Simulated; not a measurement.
# Trial structures of Zn₂CdSe₃: starts and ends

Theory: DFT PBE, scalar-relativistic, plane waves, PAW. All cells share a 420 eV cutoff and Γ-centred k meshes spaced about 0.3 Å⁻¹ or finer (0.25 for metals, 2π included). No spin polarisation in the final relaxations.

Each guess was relaxed in cell and atoms at zero pressure, within the symmetry of its start. These are static total energies at zero pressure. Coordination counts Se atoms around Cd and Zn (those within 1.25 times the shortest such distance or 1.15 times the sum of covalent radii).

```csv
guess,made from,start group,V start (Å³/atom),end group,V end (Å³/atom),coordination at the end,gap on mesh (eV),E over the lowest end (meV/atom)
1,a cell proposed by chemical analogy,P3m1,24.4,P3m1,25.5,"Zn 4, Cd 4",0.70,16
2,a cell proposed by chemical analogy,Cmc2_1,24.4,Cmc2_1,25.4,"Zn 4, Cd 4",0.92,0
3,a cell proposed by chemical analogy,I-4m2,24.4,I-4m2,25.5,"Zn 4, Cd 4",0.82,5
4,a cell proposed by chemical analogy,Imm2,24.4,?,?,?,?,?
5,a cell proposed by chemical analogy,Cc,24.4,Cc,25.4,"Zn 4, Cd 4",0.87,1
```

Guess 4 as it starts:

```cif
data_structure
_symmetry_space_group_name_H-M 'P 1'
_symmetry_Int_Tables_number 1
_cell_length_a 7.1018
_cell_length_b 7.1018
_cell_length_c 7.1018
_cell_angle_alpha 146.444
_cell_angle_beta 60.010
_cell_angle_gamma 131.798
_cell_volume 146.25
loop_
_atom_site_label
_atom_site_type_symbol
_atom_site_fract_x
_atom_site_fract_y
_atom_site_fract_z
_atom_site_occupancy
Zn1 Zn 0.66670 0.00000 0.66670 1
Zn2 Zn 0.33330 0.00000 0.33330 1
Cd1 Cd 0.00000 0.00000 0.00000 1
Se1 Se 0.58330 0.75000 0.83330 1
Se2 Se 0.91670 0.75000 0.16670 1
Se3 Se 0.25000 0.75000 0.50000 1
```

Q: Fill in the missing row: what does this guess relax into, and where does it rank?

A: It ends in Zn and Cd ordered on zinc blende sites, space group Imm2 (No. 44), with a = 4.145 Å, b = 12.481 Å, c = 5.902 Å, 25.4 Å³/atom and a gap of 0.83 eV; its coordination is Zn 4, Cd 4. It lies 1 meV/atom over the lowest end, within the noise of guess 5 and below guess 3. Counting Se atoms around Cd and Zn, this end and the lowest (guess 2) both have Zn 4, Cd 4.

```xyz
6
Lattice="-2.0725 6.2407 2.9510 2.0725 -6.2407 2.9510 2.0725 6.2407 -2.9510" Properties=species:S:1:pos:R:3 pbc="T T T"
Zn    2.0725    2.1152    2.9503
Zn    2.0725   -2.1152    2.9503
Cd    0.0000    0.0000    5.8877
Se    2.0725    4.0522    1.3952
Se    0.0000    2.1885    4.3462
Se    2.0725    0.0000    1.6515
```

The zero of energy is the elements' standard structures at the same level; no fitted shifts are applied.

Q: Is the lowest end bound against the elements?

A: Yes: its formation energy is −0.680 eV/atom. A negative formation energy is needed for stability but isn't enough: competing phases decide.

Kohn–Sham gaps at this level usually fall short of measured ones. The reference form of Se is held partly by dispersion forces, which this level lacks. With atoms moved at random, Cmc2_1 and Cc came back. Without a clear test, and held by symmetry: Imm2, I-4m2 and P3m1. A lower structure may well exist outside this small set. Some structure types and database cells were kept out of the candidates from the start, so a known form may be missing.

Cost: 10 of the runs behind this (PBE cell relaxation; inputs of 6 to 12 atoms) took 67 s to 19 min of wall time each (median 2.6 min), on one thread of Intel Xeon at 2.5 GHz (Skylake/Cascade Lake). Launch command: `dft run input.yaml --threads 1 --pin off --max-ram 2560MiB --backend cpu --events-out ev --progress --plain --runs-dir out`. The hosts were shared, so the times are rough. The program was a development build.
